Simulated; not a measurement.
This Co₃Si₄Ru structure is the end of a relaxation. The cell was found from a structure generator's guess, not taken from experiment.

Theory: DFT PBE, scalar-relativistic, plane waves, PAW. Cutoff 420 eV, Γ-centred mesh, Gaussian smearing, collinear spin.

```
CELL_PARAMETERS angstrom
4.02101 0.00000 0.00000
0.00000 4.02101 0.00000
0.00000 0.00000 5.62074
ATOMIC_POSITIONS crystal
Co 0.50000 0.50000 0.00000
Co 0.00000 0.00000 0.50000
Co 0.50000 0.50000 0.50000
Si 0.50000 0.00000 0.26099
Si 0.00000 0.50000 0.26099
Si 0.50000 0.00000 0.73901
Si 0.00000 0.50000 0.73901
Ru 0.00000 0.00000 0.00000
```

The zero of energy is the elements' standard structures at the same level; no fitted shifts are applied.

Task: Find its symmetry and describe it.

Result: P4/mmm (No. 123). Conventional cell: a = 4.021 Å, c = 5.621 Å. Co on its first site is surrounded by 8 Si at 2.49 Å, 2 Co at 2.81 Å and 4 Ru at 2.84 Å; Co on its second site is surrounded by 8 Si at 2.42 Å, 2 Ru at 2.81 Å and 4 Co at 2.84 Å; around Si lie 6 Co at 2.42–2.49 Å, 2 Ru at 2.49 Å and 6 Si at 2.69–2.93 Å; around Ru lie 8 Si at 2.49 Å and 6 Co at 2.81–2.84 Å; 1 more site not described.

Task: How far does it lie from the elements in energy?

Result: −0.41 eV/atom.

Task: Is it a metal?

Result: Yes, bands cross the Fermi level on the 10×10×8 mesh.

Task: Which magnetic moments does it keep?

Result: 0.22 μB per atom net, the space between the atoms included; by site: Co -0.6 (×2), -0.5; Ru -0.2 μB.

The last run used collinear spin, a 10×10×8 mesh (in the run's order of axes) for its 8-atom cell and Gaussian smearing of 0.10 eV. The magnetic state reached may not be the lowest. Symmetry constrained the relaxation, so the result can be a saddle point. Another cell of Co3Si4Ru relaxed alike, in P4/mmm, lies 31 meV/atom lower, so this cell isn't the stable form at this level.

Wall time of the runs with 8 atoms in the input, where recorded: PBE single point, 29 s; PBE cell relaxation (3 runs), 3.4 to 8 min each. They ran on one thread of Arm Neoverse V2. Launch command: `dft run input.yaml --threads 1 --pin off --max-ram 2560MiB --backend cpu --events-out ev --progress --plain --runs-dir out`. This isn't a like-for-like benchmark. The hosts were shared, and the program was a development build.
